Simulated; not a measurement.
Theory: DFT PBE, scalar-relativistic, plane waves, PAW. Cutoff 420 eV, Γ-centred meshes of about 0.25 Å⁻¹ or finer for metals and 0.3 Å⁻¹ for insulators (2π included), Gaussian smearing. No spin polarisation.

All energies are static (0 K, no zero-point motion).

Two relaxed structures of Ga₇As:

A.

```cif
data_structure
_symmetry_space_group_name_H-M 'Im-3m'
_symmetry_Int_Tables_number 229
_cell_length_a 6.7780
_cell_length_b 6.7780
_cell_length_c 6.7780
_cell_angle_alpha 90.000
_cell_angle_beta 90.000
_cell_angle_gamma 90.000
_cell_volume 311.39
loop_
_atom_site_label
_atom_site_type_symbol
_atom_site_symmetry_multiplicity
_atom_site_Wyckoff_symbol
_atom_site_fract_x
_atom_site_fract_y
_atom_site_fract_z
_atom_site_occupancy
Ga1 Ga 6 b 0.50000 0.00000 0.00000 1
Ga2 Ga 8 c 0.25000 0.25000 0.75000 1
As1 As 2 a 0.00000 0.00000 0.00000 1
```

B.

```cif
data_structure
_symmetry_space_group_name_H-M 'R-3m:H'
_symmetry_Int_Tables_number 166
_cell_length_a 6.7266
_cell_length_b 6.7266
_cell_length_c 12.0553
_cell_angle_alpha 90.000
_cell_angle_beta 90.000
_cell_angle_gamma 120.000
_cell_volume 472.39
loop_
_atom_site_label
_atom_site_type_symbol
_atom_site_symmetry_multiplicity
_atom_site_Wyckoff_symbol
_atom_site_fract_x
_atom_site_fract_y
_atom_site_fract_z
_atom_site_occupancy
Ga1 Ga 9 e 0.16667 0.33333 0.33333 1
Ga2 Ga 9 d 0.16667 0.33333 0.83333 1
Ga3 Ga 3 a 0.00000 0.00000 0.00000 1
As1 As 3 b 0.33333 0.66667 0.16667 1
```

Problem. Which form is favoured at zero pressure, and by what margin per atom?

Solution. B is lower, by 10 meV/atom. A has Ga and As ordered on bcc sites, space group Im-3m (No. 229), 19.5 Å³/atom and no gap on its mesh; B has space group R-3m (No. 166), 19.7 Å³/atom and no gap. Counting Ga atoms around As (those within 1.25 times the shortest such distance or 1.15 times the sum of covalent radii, 1.27 where that leaves under three; a plus sign parts nearer from farther groups; the shortest distance is added where it exceeds 1.18 times the sum of covalent radii), A has As 8+6 from 2.9 Å and B has As 6+6. Even the lower one lies +0.06 eV/atom against the reference forms of the elements (uncorrected), so neither is stable at this level. Both come from trial cells of a structure search, whose lowest cell (Fm-3m, 19.2 Å³/atom) lies 14 meV/atom below the lower of the two.

For metals, differences of a few meV/atom aren't resolved. Cells relaxed within their symmetry can be saddle points. Some candidate types were left out of the draw beforehand, so a known form may be missing.

Cost: 3 of the runs behind this (PBE cell relaxation; inputs of 8 atoms) took 50 s to 3.8 min of wall time each, on one thread of Arm Neoverse V2. Launch command: `dft run input.yaml --threads 1 --pin off --max-ram 2560MiB --backend cpu --events-out ev --progress --plain --runs-dir out`. The hosts were shared with other jobs. The program was a development build.
